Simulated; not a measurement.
## Rigid-band transport of added carriers in RbGdS2, calculated with an electronic-structure code

Space group R-3m (No. 166), 4 atoms in the cell of the first input below: a = 8.002 Å, b = 8.002 Å, c = 8.002 Å, α = 29.75°, β = 29.75°, γ = 29.75°.

The volume is a measured one, the structure type a prototype's, with its volume kept and shape and atoms relaxed (pressure 0.8 GPa with this functional, without spin–orbit coupling). Functional: PBE+U (Gd 5 eV).

Spin–orbit coupling is left out. Kohn–Sham gap between the band edges found on a fine mesh: 2.02 eV. The bands are those of the ferromagnetic state at 0 K, though insulators whose moments sit on 4f shells alone mostly order under 100 K, far below the temperatures of the table. The two spin channels have gaps of 2.02 and 2.61 eV, so dilute carriers at an edge can fill one spin alone; the splitting of the conduction band averages out in a paramagnet.

Levels at points 0.012 Å⁻¹ about the band edges give the masses:

```yaml
crystal:
  lattice:
    - [2.0538068237, 1.1857659225, 7.6421819647]
    - [-2.0538068237, 1.1857659225, 7.6421819647]
    - [0.0, -2.3715318451, 7.6421819647]
  atoms:
    - { symbol: Rb, position: [0.5, 0.5, 0.5] }
    - { symbol: Gd, position: [0.0, 0.0, 0.0], spin: 7.68 }
    - { symbol: S, position: [0.2682419427, 0.2682419427, 0.2682419427] }
    - { symbol: S, position: [0.7317580573, 0.7317580573, 0.7317580573] }
basis:
  ecutwfc: 420
  ecutrho_ratio: 4
kpoints:
  mp_grid: { grid: [6, 6, 6] }
hamiltonian:
  xc: pbe
  hubbard: { sites: [{ species: Gd, l: f, u_eff: 5.0 }] }
scf:
  occupations: { method: gaussian, width: 0.05 }
  lower_state_search: "off"
output:
  forces: true
  stress: true
  eigenvalues: true
  populations: true
  hubbard: { sites: [{ species: Gd, l: f }] }
  eigenstates:
    kpoints:
      - [0.0, 0.0, 0.0]
      - [0.003922482, -0.003922482, 0.0]
      - [-0.003922482, 0.003922482, 0.0]
      - [0.002264646, 0.002264646, -0.004529292]
      - [-0.002264646, -0.002264646, 0.004529292]
      - [0.014595492, 0.014595492, 0.014595492]
      - [-0.014595492, -0.014595492, -0.014595492]
      - [0.00437496, -0.001172267, -0.003202693]
      - [-0.00437496, 0.001172267, 0.003202693]
      - [0.013094185, 0.007546958, 0.010320572]
      - [-0.013094185, -0.007546958, -0.010320572]
      - [0.011921918, 0.011921918, 0.007117878]
      - [-0.011921918, -0.011921918, -0.007117878]
      - [0.011998852, 0.007469559, 0.005811723]
      - [-0.011998852, -0.007469559, -0.005811723]
      - [0.0, -0.5, -0.5]
      - [0.003922482, -0.503922482, -0.5]
      - [-0.003922482, -0.496077518, -0.5]
      - [0.002264646, -0.497735354, -0.504529292]
      - [-0.002264646, -0.502264646, -0.495470708]
      - [0.014595492, -0.485404508, -0.485404508]
      - [-0.014595492, -0.514595492, -0.514595492]
      - [0.00437496, -0.501172267, -0.503202693]
      - [-0.00437496, -0.498827733, -0.496797307]
      - [0.013094185, -0.492453042, -0.489679428]
      - [-0.013094185, -0.507546958, -0.510320572]
      - [0.011921918, -0.488078082, -0.492882122]
      - [-0.011921918, -0.511921918, -0.507117878]
      - [0.011998852, -0.492530441, -0.494188277]
      - [-0.011998852, -0.507469559, -0.505811723]
    de_dk: true
    e_range: [-1.611039950198, 1.611540512854]
magnetization:
  spin_polarized: true
checkpoint:
  read: start.run
  write: ck
  compress: false
  write_wavefunctions: false
  write_every: 100000
```

```bash
dft run input.yaml --threads 4 --pin off --max-ram 9216MiB --backend cpu --events-out ev --progress --plain --runs-dir out
```

start.run is the saved state of an earlier run of the same cell.

Time: 5.7 s on 4 threads of Arm Neoverse V2 (shared host), peak memory 0.62 GiB.

Edges at k = (0.000, 0.000, 0.000) and (0.000, -0.500, -0.500); masses in electron masses along fixed Cartesian directions (which need not be the axes of a valley), negative for hole-like bands, for at most the three nearest levels of the same spin at these k-points, within 0.3 eV:

| edge | band | from the edge (meV) | degeneracy | x | y | z | 111 |
| --- | --- | --- | --- | --- | --- | --- | --- |
| valence | 1 | 0 | 2 | -0.805 | -0.805 | -2.545 | -1.197 |
| valence | 2 | 0 | 2 | -0.238 | -0.238 | -2.545 | -0.327 |
| conduction | 1 | 0 | 1 | 0.648 | 0.381 | 0.732 | 1.452 |

These curvatures agree with the slopes at the same points. They hold at the edge alone, and further out the bands need not be parabolic. Degenerate bands can be warped: each is named by its order in energy along a direction and has no mass tensor of its own.

Masses are left out for further valence bands: a band curves the other way along some direction. Levels left out at the same k lie 230 meV under the valence edge.

The states of the whole zone with their velocity products:

```yaml
crystal:
  lattice:
    - [2.0538068237, 1.1857659225, 7.6421819647]
    - [-2.0538068237, 1.1857659225, 7.6421819647]
    - [0.0, -2.3715318451, 7.6421819647]
  atoms:
    - { symbol: Rb, position: [0.5, 0.5, 0.5] }
    - { symbol: Gd, position: [0.0, 0.0, 0.0], spin: 7.68 }
    - { symbol: S, position: [0.2682419427, 0.2682419427, 0.2682419427] }
    - { symbol: S, position: [0.7317580573, 0.7317580573, 0.7317580573] }
basis:
  ecutwfc: 420
  ecutrho_ratio: 4
kpoints:
  mp_grid: { grid: [6, 6, 6] }
hamiltonian:
  xc: pbe
  hubbard: { sites: [{ species: Gd, l: f, u_eff: 5.0 }] }
scf:
  occupations: { method: gaussian, width: 0.05 }
  lower_state_search: "off"
output:
  forces: true
  stress: true
  eigenvalues: true
  populations: true
  hubbard: { sites: [{ species: Gd, l: f }] }
  states_by_energy: { minimum_broadening: 0.05 }
magnetization:
  spin_polarized: true
checkpoint:
  read: start.run
  write: ck
  compress: false
  write_wavefunctions: false
  write_every: 100000
```

```bash
dft run input.yaml --threads 4 --pin off --max-ram 9216MiB --backend cpu --events-out ev --progress --plain --runs-dir out
```

start.run is the saved state of an earlier run of the same cell.

Time: 15 min on 4 threads of Arm Neoverse V2 (shared host), peak memory 2.1 GiB.

From that table, at a constant relaxation time τ with Fermi–Dirac weights and rigid bands:

```json
{"T (K)": "600", "doping (cm⁻³)": "n 1e19", "μ − E_F (eV)": "0.918", "σ_xx/τ (10²⁰/Ω m s)": "0.00543", "S_xx (μV/K)": "-378", "Lorenz (10⁻⁸ V²/K²)": "1.92", "ħω_p,xx (eV)": "0.163"}
{"T (K)": "600", "doping (cm⁻³)": "p 1e19", "μ − E_F (eV)": "-0.898", "σ_xx/τ (10²⁰/Ω m s)": "0.00404", "S_xx (μV/K)": "410", "Lorenz (10⁻⁸ V²/K²)": "1.97", "ħω_p,xx (eV)": "0.141"}
{"T (K)": "600", "doping (cm⁻³)": "n 1e20", "μ − E_F (eV)": "1.061", "σ_xx/τ (10²⁰/Ω m s)": "0.0534", "S_xx (μV/K)": "-191", "Lorenz (10⁻⁸ V²/K²)": "2.03", "ħω_p,xx (eV)": "0.511"}
{"T (K)": "600", "doping (cm⁻³)": "p 1e20", "μ − E_F (eV)": "-1.031", "σ_xx/τ (10²⁰/Ω m s)": "0.0381", "S_xx (μV/K)": "223", "Lorenz (10⁻⁸ V²/K²)": "2.07", "ħω_p,xx (eV)": "0.432"}
{"T (K)": "600", "doping (cm⁻³)": "n 1e21", "μ − E_F (eV)": "1.348", "σ_xx/τ (10²⁰/Ω m s)": "0.475", "S_xx (μV/K)": "-71", "Lorenz (10⁻⁸ V²/K²)": "2.40", "ħω_p,xx (eV)": "1.525"}
{"T (K)": "600", "doping (cm⁻³)": "p 1e21", "μ − E_F (eV)": "-1.222", "σ_xx/τ (10²⁰/Ω m s)": "0.254", "S_xx (μV/K)": "107", "Lorenz (10⁻⁸ V²/K²)": "2.49", "ħω_p,xx (eV)": "1.115"}
{"T (K)": "900", "doping (cm⁻³)": "n 1e19", "μ − E_F (eV)": "0.819", "σ_xx/τ (10²⁰/Ω m s)": "0.00523", "S_xx (μV/K)": "-438", "Lorenz (10⁻⁸ V²/K²)": "2.01", "ħω_p,xx (eV)": "0.160"}
{"T (K)": "900", "doping (cm⁻³)": "p 1e19", "μ − E_F (eV)": "-0.771", "σ_xx/τ (10²⁰/Ω m s)": "0.00312", "S_xx (μV/K)": "494", "Lorenz (10⁻⁸ V²/K²)": "2.17", "ħω_p,xx (eV)": "0.124"}
{"T (K)": "900", "doping (cm⁻³)": "n 1e20", "μ − E_F (eV)": "1.015", "σ_xx/τ (10²⁰/Ω m s)": "0.0516", "S_xx (μV/K)": "-247", "Lorenz (10⁻⁸ V²/K²)": "2.07", "ħω_p,xx (eV)": "0.502"}
{"T (K)": "900", "doping (cm⁻³)": "p 1e20", "μ − E_F (eV)": "-0.956", "σ_xx/τ (10²⁰/Ω m s)": "0.03", "S_xx (μV/K)": "303", "Lorenz (10⁻⁸ V²/K²)": "2.21", "ħω_p,xx (eV)": "0.383"}
{"T (K)": "900", "doping (cm⁻³)": "n 1e21", "μ − E_F (eV)": "1.329", "σ_xx/τ (10²⁰/Ω m s)": "0.467", "S_xx (μV/K)": "-104", "Lorenz (10⁻⁸ V²/K²)": "2.28", "ħω_p,xx (eV)": "1.512"}
{"T (K)": "900", "doping (cm⁻³)": "p 1e21", "μ − E_F (eV)": "-1.181", "σ_xx/τ (10²⁰/Ω m s)": "0.229", "S_xx (μV/K)": "158", "Lorenz (10⁻⁸ V²/K²)": "2.34", "ħω_p,xx (eV)": "1.058"}
```

Q: Which of the dopings listed at 600 K has the largest power factor S²σ/τ along x?

A: n 1e19: 0.78, p 1e19: 0.68, n 1e20: 2, p 1e20: 1.9, n 1e21: 2.4, p 1e21: 2.9 (10¹¹ W/m K² s), so p 1e21 cm⁻³, if τ is the same for all. Along z the largest is 1.5, for p 1e21 cm⁻³, as the crystal conducts unlike along its axes. The comparison of n with p holds for the ordered state alone: spin-split edges offer fewer states, which lowers S at a given doping.

Caveats: melting, decomposition and changes of phase at these temperatures weren't checked; no scattering is computed, and the gap isn't corrected; no spin-orbit coupling, which matters for these elements; not tested for a lower state; state of the open shells carried from another run.

At equal doping and temperature, holes have the larger Seebeck magnitude and electrons the larger σ/τ along x. The edge masses alone don't explain this, since the conduction minimum lies off the zone centre and has symmetry-equivalent valleys. More telling is that heating lowers σ/τ much more for holes than for electrons, whereas parabolic bands would keep it constant. This suggests that holes spread into flatter, more numerous states below the edge, which raises the entropy per carrier but lowers the mean velocity.

The valence edge is probably sulfur 3p in character, with in-plane orbitals that overlap well within the GdS2 layers but poorly across the Rb layers. That fits the heavy mass of -2.545 along z, against -0.805 and -0.238 in the plane, and the weaker power factor along z. Along x the power factor still rises up to the highest doping listed for both carrier types, so the calculation doesn't locate an optimum carrier density.
